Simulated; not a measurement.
# B3C4: competing structures

Theory: DFT PBE, scalar-relativistic, plane waves, PAW. All cells share a 420 eV cutoff and Γ-centred k meshes spaced at most about 0.3 Å⁻¹ (about 0.25 or finer for metals, 2π included). No spin polarisation.

Energies over the elements count from the elements' standard structures at the same level, with no fitted energy shifts.

All energies are static (0 K, no zero-point motion). Only the structures computed here compete, so a lower one can exist. No dispersion correction is applied, so the spacing and binding between layers, chains or molecules are poorly described (R-3m at 8.1 Å³/atom, P6/m, R-3m at 10.5 Å³/atom), and this can change margins and order among such cells. The reference form of C is held partly by dispersion forces, which this level lacks.

Invented guesses were relaxed alike, and ends that match in structure were merged. ΔE counts from the first row. Coordination counts C atoms around B (those within 1.25 times the shortest such distance or 1.15 times the sum of covalent radii; a slash parts the counts of unlike sites). The ends were matched against large subsets of the Crystallography Open Database and the Materials Project, so a missing match doesn't prove that a structure is unreported.

| # | reached from | type and space group | atoms | Å³/atom | coordination | ΔE (meV/atom) | gap on mesh (eV) | in databases |
| --- | --- | --- | --- | --- | --- | --- | --- | --- |
| 1 | a cell proposed by chemical analogy | R-3m (No. 166) | 14 | 8.1 | B 3/4 | 0 | 0.00 | no match |
| 2 | a cell proposed by chemical analogy | P6/m (No. 175) | 14 | 14.8 | B 2 | 193 | 0.00 | no match |
| 3 | a cell proposed by chemical analogy | R-3m (No. 166) | 14 | 10.5 | B 2 | 318 | 0.00 | no match |

The lowest: Space group R-3m (No. 166), trigonal, a = 2.621 Å, c = 57.455 Å. Around B on its first site lie 3 C at 1.52 Å; around B on its second site lie 1 C at 1.56 Å and 3 C at 1.68 Å; B on its third site has 4 C at 1.66–1.67 Å; C on its first site is surrounded by 3 C at 1.51 Å; around C on its second site lie 1 C at 1.40 Å and 3 B at 1.68 Å; 2 more sites not described. Its energy over the elements is +0.30 eV/atom. A positive value: parting into the elements would lower its energy. An observed structure of this formula, if there is one, may be missing.

```
B C
1.0
     1.31043    0.75657   19.15167
    -1.31043    0.75657   19.15167
     0.00000   -1.51315   19.15167
B C
6 8
Cartesian
  0.0000 0.0000 5.5268
  0.0000 0.0000 39.7410
  0.0000 0.0000 22.8400
  0.0000 0.0000 51.9282
  0.0000 0.0000 17.7140
  0.0000 0.0000 34.6150
  0.0000 0.0000 9.5757
  0.0000 0.0000 0.7013
  0.0000 0.0000 56.7537
  0.0000 0.0000 41.2988
  0.0000 0.0000 24.5127
  0.0000 0.0000 47.8793
  0.0000 0.0000 16.1562
  0.0000 0.0000 32.9423
```

The second: Space group P6/m (No. 175), hexagonal, a = 7.029 Å, c = 4.850 Å. B is surrounded by 2 C at 1.51–1.57 Å and 1 B at 1.74 Å; C on a site of symmetry m has 2 C at 1.42 Å and 1 B at 1.57 Å; C on a site of symmetry -6 has 3 B at 1.51 Å. Counting C atoms around B, the first has B 3/4 and the second has B 2. The first holds C–C nets (shortest 1.40 Å); the second holds B–B pairs (shortest 1.74 Å) and C–C units of three or more atoms (shortest 1.42 Å). Cells relaxed within their symmetry can be saddle points. Some candidate types were left out of the draw beforehand, so a known form may be missing.

None of the three cells is a convincing ground state for B3C4: even the lowest lies 0.30 eV/atom above the elements. Boron carbide, which is bound relative to the elements, together with graphite should be a still lower outcome. The lowest cell gives boron three or four carbon neighbours, against two in both higher cells, which suggests that extra B–C bonding helps offset boron's electron deficiency. Carbon coordination alone cannot set the order, however, since the two higher cells share the same count yet differ in energy.

Strain probably contributes to the cost of the lowest cell. Its carbon with three carbon neighbours at 1.51 Å has bonds clearly longer than those of graphite, as expected if a carbon sheet is stretched to match the boron-containing layers. Neither described structure contains the icosahedra through which boron carbide accommodates its electron shortage by multicentre bonding. The vanishing gaps fit partly empty bonding states, but a semilocal functional can also close a small gap, so metallicity remains probable rather than established.
